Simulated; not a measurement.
All numbers below come from DFT PBE, scalar-relativistic, plane waves, PAW. Cutoff 420 eV, Γ-centred meshes of about 0.25 Å⁻¹ or finer for metals and 0.3 Å⁻¹ for insulators (2π included), Gaussian smearing. No spin polarisation.

All energies are static (0 K, no zero-point motion).

Two relaxed structures of Li4BrF3:

1.

Space group I-42m (No. 121). a = 5.003 Å, b = 5.003 Å, c = 8.386 Å, α = 90.00°, β = 90.00°, γ = 90.00°
```json
{"atom": "Li", "site": "8i", "symmetry": "..m", "x": "0.7021", "y": "0.2979", "z": "0.3486"}
{"atom": "Br", "site": "2b", "symmetry": "-42m", "x": "0.5000", "y": "0.5000", "z": "0.0000"}
{"atom": "F", "site": "2a", "symmetry": "-42m", "x": "0.0000", "y": "0.0000", "z": "0.0000"}
{"atom": "F", "site": "4d", "symmetry": "-4..", "x": "0.5000", "y": "0.0000", "z": "0.2500"}
```

2.

Space group C2/m (No. 12). a = 9.892 Å, b = 3.166 Å, c = 6.389 Å, α = 90.00°, β = 96.68°, γ = 90.00°
| atom | site | symmetry | x | y | z |
| --- | --- | --- | --- | --- | --- |
| Li | 4i | m | 0.8715 | 0.5000 | 0.2414 |
| Li | 4i | m | 0.6349 | 0.5000 | 0.3966 |
| Br | 2a | 2/m | 0.0000 | 0.0000 | 0.0000 |
| F | 4i | m | 0.7678 | 0.0000 | 0.3254 |
| F | 2d | 2/m | 0.0000 | 0.5000 | 0.5000 |

Problem. Which would you expect to be lower, and how large is the difference?

Solution. Cell 1 is lower, by 31 meV/atom. Cell 1 has space group I-42m (No. 121), 13.1 Å³/atom and a gap of 5.65 eV on its mesh; cell 2 has space group C2/m (No. 12), 12.4 Å³/atom and a gap of 3.54 eV. Counting Br or F atoms around Li (for each partner element, those within 1.25 times its shortest distance or 1.15 times the sum of covalent radii, where it is the nearest in units of that sum or under 1.3; a slash parts the counts of unlike sites), cell 1 has Li 4 and cell 2 has Li 5/6. The lower one is the more open, so pressure narrows the difference. In cell 1, Li is surrounded by 3 F at 1.91–1.98 Å and 1 Br at 2.46 Å; Br has 4 Li at 2.46 Å; around F on a site of symmetry -42m lie 4 Li at 1.91 Å; 1 more site not described. In cell 2, Li on its first site is surrounded by 3 F at 1.96–1.99 Å, 2 Br at 2.64 Å and 1 Li at 2.65 Å; Br is surrounded by 6 Li at 2.64–2.72 Å; F on a site of symmetry m has 3 Li at 1.92–1.99 Å and 2 Li at 2.14 Å; 2 more sites not described. Both come from trial cells of a structure search, whose lowest cell (Pmn2_1, 13.3 Å³/atom) lies 38 meV/atom below the lower of the two.

Kohn–Sham gaps at this level usually fall short of measured ones. Cells relaxed within their symmetry can be saddle points. Some candidate types were left out of the draw beforehand, so a known form may be missing.

Run times: 3 of the runs behind this (PBE cell relaxation; inputs of 8 to 16 atoms) took 29 to 70 s of wall time each, on one thread of Intel Xeon 6975P-C (Granite Rapids). Launch command: `dft run input.yaml --threads 1 --pin off --max-ram 2560MiB --backend cpu --events-out ev --progress --plain --runs-dir out`. The hosts were shared, and the program was a development build.
